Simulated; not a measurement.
The system is GePd.

```
CELL_PARAMETERS angstrom
3.17167 0.00000 0.00000
0.00000 3.17167 0.00000
0.00000 0.00000 3.17167
ATOMIC_POSITIONS crystal
Ge 0.00000 0.00000 0.00000
Pd 0.50000 0.50000 0.50000
```

The cell was built by a generator and needn't be a form met in nature.

Base run:

* Program: an electronic-structure code
* Functional: r2SCAN
* Potentials or basis: built-in PAW
* Cutoff: 500 eV
* Density cutoff: 2000 eV
* k mesh: 8 × 8 × 8
* Occupations: fermi-dirac, width 0.05 eV
* Spin: spin-orbit coupling, no magnetisation

Its results: band gap on the k mesh none (metal or under the smearing width); pressure -3.5 GPa.

Problem. The run is repeated on the same cell with these changes: k mesh from 8 × 8 × 8 to 6 × 6 × 6. What comes out?

Solution. Band gap on the k mesh none (metal or under the smearing width); pressure -4.0 GPa.

Caveats: the PAW data sets come from PBE, with cores solved anew for the run's functional, which leaves a small shift of forces and pressure.

Not every run made on this cell is shown here.

Of two timed runs behind this (r2SCAN band structure with spin-orbit coupling; inputs of 2 atoms), the shorter took 20 s of wall time and the longer 32 s, on 2 threads of Arm Neoverse V1 or Intel Xeon at 2.5 GHz (Skylake/Cascade Lake). The hosts were shared, and the program was a development build.
